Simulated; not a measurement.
# Ga started at a second open point in zincblende GaN, 65 atoms, charge 0

All numbers come from an electronic-structure code (PAW, plane waves, no spin–orbit coupling) at the single k point (¼, ¼, ¼) without its symmetry partners. The atoms were relaxed with PBEsol in a fixed cell; other functionals are single points on those atoms unless said otherwise. The valence top and gap of the host come from its small cell on a dense mesh, with the band extrema sought between the mesh points, lined up by the mean potential, PBEsol gap 1.70 eV, r²SCAN gap 2.17 eV.

Relaxed structure:

```yaml
crystal:
  lattice:
    - [8.99624, 0.00000, 0.00000]
    - [0.00000, 8.99624, 0.00000]
    - [0.00000, 0.00000, 8.99624]
  atoms:
    - { symbol: Ga, position: [0.99893, 0.99494, 0.00160] }
    - { symbol: Ga, position: [0.00026, 0.99462, 0.49589] }
    - { symbol: Ga, position: [0.99961, 0.49936, 0.00235] }
    - { symbol: Ga, position: [0.99932, 0.49945, 0.49673] }
    - { symbol: Ga, position: [0.49909, 0.00574, 0.01032] }
    - { symbol: Ga, position: [0.50333, 0.01143, 0.48708] }
    - { symbol: Ga, position: [0.50346, 0.48374, 0.01196] }
    - { symbol: Ga, position: [0.50233, 0.48577, 0.47971] }
    - { symbol: Ga, position: [0.24711, 0.24873, 0.00429] }
    - { symbol: Ga, position: [0.24779, 0.24725, 0.49485] }
    - { symbol: Ga, position: [0.25721, 0.74573, 0.99162] }
    - { symbol: Ga, position: [0.25778, 0.74900, 0.50709] }
    - { symbol: Ga, position: [0.75396, 0.24511, 0.00148] }
    - { symbol: Ga, position: [0.75477, 0.24823, 0.49647] }
    - { symbol: Ga, position: [0.74843, 0.74792, 0.99685] }
    - { symbol: Ga, position: [0.74916, 0.74493, 0.50046] }
    - { symbol: Ga, position: [0.24835, 0.99450, 0.25085] }
    - { symbol: Ga, position: [0.23218, 0.01492, 0.75006] }
    - { symbol: Ga, position: [0.24845, 0.50004, 0.24735] }
    - { symbol: Ga, position: [0.22883, 0.48179, 0.75066] }
    - { symbol: Ga, position: [0.75273, 0.99458, 0.24989] }
    - { symbol: Ga, position: [0.75852, 0.00447, 0.74605] }
    - { symbol: Ga, position: [0.75380, 0.49899, 0.24734] }
    - { symbol: Ga, position: [0.76125, 0.48817, 0.75178] }
    - { symbol: Ga, position: [0.00081, 0.24696, 0.24932] }
    - { symbol: Ga, position: [0.99399, 0.24594, 0.74903] }
    - { symbol: Ga, position: [0.00185, 0.74710, 0.24857] }
    - { symbol: Ga, position: [0.99772, 0.74808, 0.74938] }
    - { symbol: Ga, position: [0.50115, 0.24520, 0.24727] }
    - { symbol: Ga, position: [0.50118, 0.24799, 0.74947] }
    - { symbol: Ga, position: [0.50063, 0.74783, 0.24891] }
    - { symbol: Ga, position: [0.46354, 0.85769, 0.77082] }
    - { symbol: Ga, position: [0.46502, 0.62080, 0.71784] }
    - { symbol: N, position: [0.12380, 0.11955, 0.12579] }
    - { symbol: N, position: [0.11487, 0.13056, 0.61902] }
    - { symbol: N, position: [0.12612, 0.62546, 0.12197] }
    - { symbol: N, position: [0.12245, 0.62221, 0.62589] }
    - { symbol: N, position: [0.62925, 0.12359, 0.12827] }
    - { symbol: N, position: [0.62798, 0.12646, 0.62226] }
    - { symbol: N, position: [0.62540, 0.62225, 0.12353] }
    - { symbol: N, position: [0.64472, 0.59171, 0.60990] }
    - { symbol: N, position: [0.37294, 0.36661, 0.13232] }
    - { symbol: N, position: [0.37533, 0.37253, 0.62295] }
    - { symbol: N, position: [0.37569, 0.87200, 0.12551] }
    - { symbol: N, position: [0.35418, 0.92053, 0.60052] }
    - { symbol: N, position: [0.87653, 0.37239, 0.12490] }
    - { symbol: N, position: [0.87992, 0.36968, 0.62115] }
    - { symbol: N, position: [0.87446, 0.86979, 0.12456] }
    - { symbol: N, position: [0.87431, 0.87197, 0.62270] }
    - { symbol: N, position: [0.37275, 0.12812, 0.36648] }
    - { symbol: N, position: [0.37327, 0.12763, 0.87600] }
    - { symbol: N, position: [0.37643, 0.62254, 0.37228] }
    - { symbol: N, position: [0.35646, 0.57617, 0.89753] }
    - { symbol: N, position: [0.87637, 0.12065, 0.37255] }
    - { symbol: N, position: [0.87806, 0.12275, 0.87662] }
    - { symbol: N, position: [0.87548, 0.62384, 0.37248] }
    - { symbol: N, position: [0.87487, 0.62217, 0.87502] }
    - { symbol: N, position: [0.12420, 0.37497, 0.37252] }
    - { symbol: N, position: [0.11332, 0.36334, 0.87918] }
    - { symbol: N, position: [0.12593, 0.86831, 0.37546] }
    - { symbol: N, position: [0.12284, 0.87333, 0.87262] }
    - { symbol: N, position: [0.63083, 0.36612, 0.36531] }
    - { symbol: N, position: [0.62858, 0.36914, 0.87623] }
    - { symbol: N, position: [0.62503, 0.87203, 0.37570] }
    - { symbol: N, position: [0.63959, 0.89470, 0.88262] }
```

Chemical potentials μ are those of reference phases of the elements at zero temperature by the same functional (the usual solids, diamond for C, grey Sn, and the molecules H2, N2, O2, F2, Cl2, Br2 and S8).

```csv
functional,E(defect) − E(host) − Σ nμ + q·E_VBM (eV),monopole (eV),alignment (eV),formation energy at E_F = VBM (eV),moment (μB),"wall time, shared host"
PBEsol,8.58,0.00,0.00,8.58,1.0,19 s on NVIDIA GB300 (relaxation)
```

Problem. Estimate the formation energy and moment that r²SCAN gives on these atoms.

Solution. 9.22 eV at E_F = VBM, moment 1.0 μB.

r²SCAN one-electron levels near the gap (the ten most localised at most), from the host's valence top:

| level (eV) | spin | filling | atoms sharing it | element of the atom with most weight |
| --- | --- | --- | --- | --- |
| -0.04 | up | 1.00 | 41.9 | spread |
| -0.02 | down | 1.00 | 42.1 | spread |
| 0.00 | up | 1.00 | 36.6 | spread |
| 0.02 | down | 1.00 | 36.4 | spread |
| 1.85 | up | 1.00 | 9.1 | N |
| 2.03 | down | 1.00 | 8.4 | Ga |
| 2.45 | up | 1.00 | 13.2 | Ga |

All elements are taken at their own reference at once; growth conditions shift these energies, within the limits that competing phases set.

One k point and a cell of this size can leave errors of several tenths of an eV in such numbers.

The added Ga does not stay at an open point: it shares a lattice site with a host Ga, forming a split interstitial. r²SCAN puts the neutral defect at 9.22 eV, against 8.58 eV with PBEsol, possibly because filling states near or above the conduction edge costs more when the gap is wider. Such a high energy fits the crowding of a large cation into a dense, strongly bonded nitride.

Interstitial Ga brings three valence electrons. Two probably fill a state derived from Ga s orbitals and mixed with neighbouring N, seen at 1.85 eV for spin up, high in the gap. The third appears to enter a conduction-like state, in keeping with the known donor character of interstitial Ga. The moment of 1.0 μB therefore reflects the odd electron count and is no proof of a localised spin centre. Because only Ga is added, the elemental reference corresponds to the Ga-rich limit, and N-rich growth would make this defect costlier still.
